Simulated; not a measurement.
## Structure search for Si2IrPd2

Computed with DFT PBE, scalar-relativistic, plane waves, PAW. Settings: cutoff 420 eV, Γ-centred meshes spaced at most about 0.3 Å⁻¹, and about 0.25 Å⁻¹ or finer for metals (2π included), Gaussian smearing. No spin polarisation.

Formation energies are uncorrected and refer to the elements' standard structures at the same level.

These are static total energies at zero pressure. Larger cells and other orderings weren't all tried, so the list isn't exhaustive. Spin–orbit coupling, which can matter for Ir, is left out.

Invented guesses were relaxed alike, and ends that match in structure were merged. ΔE counts from the first row. Coordination counts Si atoms around Ir and Pd (those within 1.25 times the shortest such distance or 1.15 times the sum of covalent radii, 1.27 where that leaves under three; a plus sign parts nearer from farther groups; the shortest distance is added where it exceeds 1.18 times the sum of covalent radii). The ends were matched against large subsets of the Crystallography Open Database and the Materials Project, so a missing match doesn't prove that a structure is unreported.

```tsv
#	reached from	type and space group	atoms	Å³/atom	coordination	ΔE (meV/atom)	gap on mesh (eV)	in databases
1	Gd2SO2 type (P-3m1)	P-3m1 (No. 164)	5	15.0	Pd 4+1, Ir 6	0	0.00	no match
2	BaAs2Pd2 type (P4/mmm)	P4/mmm (No. 123)	5	15.1	Pd 4, Ir 8	515	0.00	no match
3	CeMg2Si2 type (P4/mmm)	P4/mmm (No. 123)	5	15.5	Pd 4, Ir 8 from 3.3 Å	749	0.00	no match
```

The lowest: Space group P-3m1 (No. 164), trigonal, a = 4.028 Å, c = 5.331 Å. Si is surrounded by 4 Pd at 2.46–2.53 Å, 3 Ir at 2.53 Å, 1 Pd at 2.80 Å and 3 Si at 3.07 Å; around Pd lie 4 Si at 2.46–2.53 Å, 1 Si at 2.80 Å, 3 Pd at 2.90 Å and 3 Ir at 2.94 Å; Ir is surrounded by 6 Si at 2.53 Å and 6 Pd at 2.94 Å. Its energy over the elements is −0.48 eV/atom. Whether it is stable depends on the other phases of the system, which aren't compared here. An observed structure of this formula, if there is one, may be missing.

```cif
data_structure
_symmetry_space_group_name_H-M 'P-3m1'
_symmetry_Int_Tables_number 164
_cell_length_a 4.0284
_cell_length_b 4.0284
_cell_length_c 5.3307
_cell_angle_alpha 90.000
_cell_angle_beta 90.000
_cell_angle_gamma 120.000
_cell_volume 74.91
loop_
_atom_site_label
_atom_site_type_symbol
_atom_site_symmetry_multiplicity
_atom_site_Wyckoff_symbol
_atom_site_fract_x
_atom_site_fract_y
_atom_site_fract_z
_atom_site_occupancy
Si1 Si 2 d 0.33333 0.66667 0.18783 1
Pd1 Pd 2 d 0.33333 0.66667 0.66182 1
Ir1 Ir 1 a 0.00000 0.00000 0.00000 1
```

The second: Space group P4/mmm (No. 123), tetragonal, a = 3.701 Å, c = 5.498 Å. Around Si lie 1 Si at 2.23 Å, 4 Pd at 2.47 Å and 4 Ir at 2.84 Å; Pd has 4 Si at 2.47 Å and 4 Pd at 2.62 Å; around Ir lie 8 Si at 2.84 Å. Counting Si atoms around Ir and Pd, the first has Pd 4+1, Ir 6 and the second has Pd 4, Ir 8. The second holds Si–Si pairs (shortest 2.23 Å); in the first the shortest Si–Si distance is 3.07 Å. Cells relaxed within their symmetry can be saddle points.

```cif
data_structure
_symmetry_space_group_name_H-M 'P 1'
_symmetry_Int_Tables_number 1
_cell_length_a 3.7012
_cell_length_b 3.7012
_cell_length_c 5.4984
_cell_angle_alpha 90.000
_cell_angle_beta 90.000
_cell_angle_gamma 90.000
_cell_volume 75.32
loop_
_atom_site_label
_atom_site_type_symbol
_atom_site_fract_x
_atom_site_fract_y
_atom_site_fract_z
_atom_site_occupancy
Si1 Si 0.50000 0.50000 0.79725 1
Si2 Si 0.50000 0.50000 0.20275 1
Pd1 Pd 0.50000 0.00000 0.50000 1
Pd2 Pd 0.00000 0.50000 0.50000 1
Ir1 Ir 0.00000 0.00000 0.00000 1
```

Some structure types and database cells were kept out of the candidates from the start, so a known form may be missing.
